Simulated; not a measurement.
input.yaml

```yaml
crystal:
  lattice:
    - [0.0, 2.5844655569, 2.5844655569]
    - [2.5844655569, 0.0, 2.5844655569]
    - [2.5844655569, 2.5844655569, 0.0]
  atoms:
    - { symbol: V, position: [0.125, 0.125, 0.125] }
    - { symbol: V, position: [0.875, 0.875, 0.875] }
hamiltonian:
  xc: lda
  pseudopotentials:
    kind: paw
    paw:
      V: "pseudopotentials/V.paw"
basis:
  ecutwfc: 420
  fft_grid_basis: typed
kpoints:
  mp_grid: { grid: [17, 17, 17], shift: [0, 0, 0] }
magnetization:
  spin_polarized: false
scf:
  occupations: { method: fermi_dirac, width: 0.1 }
output:
  stress: true
```

Terminal output

```
Warning: the record states the generating functional pbe (its physics header spells it `PBE`), which answers neither for hamiltonian.xc's functional nor for the lda family's — results may be inconsistent (PPs are generated against a specific XC)
Engine: dft, aarch64-unknown-linux-gnu
Pseudopotentials: kind: paw
Pseudopotential: V, paw, valence charge 13, recommended cutoff 420 eV (normal) 
Functional definition: SPW92
  exchange = slater_x
  correlation = pw_c
Crystal: 2 atoms, lattice volume = 34.526 Å³
Basis set: ecut = 420 eV, 645 PW (Γ)
Bands: 17, of which v1, the nominal top of the filled ones, is band 13 counted from 1 (12 counted from 0)
Symmetry: 48 space group operations
Space group: Fd-3m (ITA 227), of the structure as read, at distance tolerance 3.3e-5 Å
k-points: 165 of 4913
Non-local potential: V, projectors of the file, l = 0: 3, l = 1: 2, l = 2: 3, l = 3: 1
PAW form: soft (Blöchl's): semilocal exchange-correlation on the pseudo side does not see the compensation charge
PAW frozen core: V, regenerated for the run's functional, and the local potential with it (the file was generated under x = pbe(κ = 0.804, μ = 0.2195149727645171), c = pbe(β = 0.06672455060314922))
PAW one-centre angular grid: V, 590 points (default); XC on 64 Gauss nodes
Initial density: superposition of atomic densities (neutral atoms: chi_scale 0, normalization atom), corrected by the library's trained network
Initial wavefunctions: pseudopotential atomic-orbital guess
Functional: x = slater, c = lda
SCF iter   1: F=—  HF=-5716.144591 eV  |F-HF|=—  |Δ(HF+E_count)|=         —  Δρ=1.34e-2  dr2=3.27e-2  ethr=1.77e-3  ⟨swp⟩=3.2  Hψ=11210  notcnv=0
SCF iter   2: F=—  HF=-5716.139492 eV  |F-HF|=—  |Δ(HF+E_count)|=   5.10e-3  Δρ=6.56e-3  dr2=7.71e-3  ethr=1.26e-4  ⟨swp⟩=1.0  Hψ=4125  notcnv=0
SCF iter   3: F=—  HF=-5716.139097 eV  |F-HF|=—  |Δ(HF+E_count)|=   3.95e-4  Δρ=1.27e-3  dr2=4.55e-4  ethr=2.97e-5  ⟨swp⟩=2.1  Hψ=3389  notcnv=0
SCF iter   4: F=—  HF=-5716.139091 eV  |F-HF|=—  |Δ(HF+E_count)|=   6.22e-6  Δρ=2.80e-4  dr2=2.44e-5  ethr=1.75e-6  ⟨swp⟩=2.1  Hψ=3312  notcnv=0
SCF iter   5: F=—  HF=-5716.139093 eV  |F-HF|=—  |Δ(HF+E_count)|=   2.32e-6  Δρ=8.61e-5  dr2=2.96e-6  ethr=9.40e-8  ⟨swp⟩=2.4  Hψ=5041  notcnv=0
SCF iter   6: F=-5716.139093 eV  HF=-5716.139093 eV  |F-HF|=2.93e-8  |Δ(HF+E_count)|=   2.77e-7  Δρ=1.28e-5  dr2=3.52e-8  ethr=3.85e-10  ⟨swp⟩=3.0  Hψ=10152  notcnv=0
SCF 1 converged in 6 iterations: F = -5716.139093 eV  dr2 = 3.52e-8
SCF converged after 6 iterations
Free energy (F): -5716.139093 eV
Harris-Foulkes:  -5716.139093 eV  (|F-HF|=2.93e-8)
Internal energy: -5715.993279 eV  (E = F + TS)
E sigma→0 (E₀):  -5716.066186 eV
Entropy (-TS):   -0.145814 eV (-72.907 meV/atom)
Fermi energy:    11.955948 eV
--- Per-component energies (eV) ---
  E_band       = -397.536910
  E_kinetic    = 676.435458
  E_local      = -2534.373885  (includes V_loc(G=0)·N_el)
  E_nonlocal   = -68.023316
  E_hartree    = 1132.637333
  E_xc         = -255.653784
  E_vxc        = -325.849756  (∫ρ·V_xc dr)
  E_paw        = -2131.595778  (= ΣΔE_a)
  E_vpaw       = -410.997139  (= ΣTr[D̂ρ^β])
  E_aug_tail   = 0.000539  (compensation charges beyond the density's cutoff)
  E_ewald      = -2536.112145
  E_core_change = 0.692300  (= ΣΔE_core)
  E_smearing   = -0.145814  (= −TS)
  E_closure    = 0.000000  (closes the sum)
  Σ components = -5716.139093   (vs F -5716.139093, Δ=0.00e0)
--- Stress (GPa, compression-positive) ---
       -2.977517       0.000000       0.000000
        0.000000      -2.977517      -0.000000
        0.000000      -0.000000      -2.977517
  P = ⅓ Tr σ = -2.9775 GPa (-29.775 kbar)
```

Run time: the run behind this (2 atoms in its input) took 2 s (wall time) on 2 threads (processor not recorded). The program was a development build.
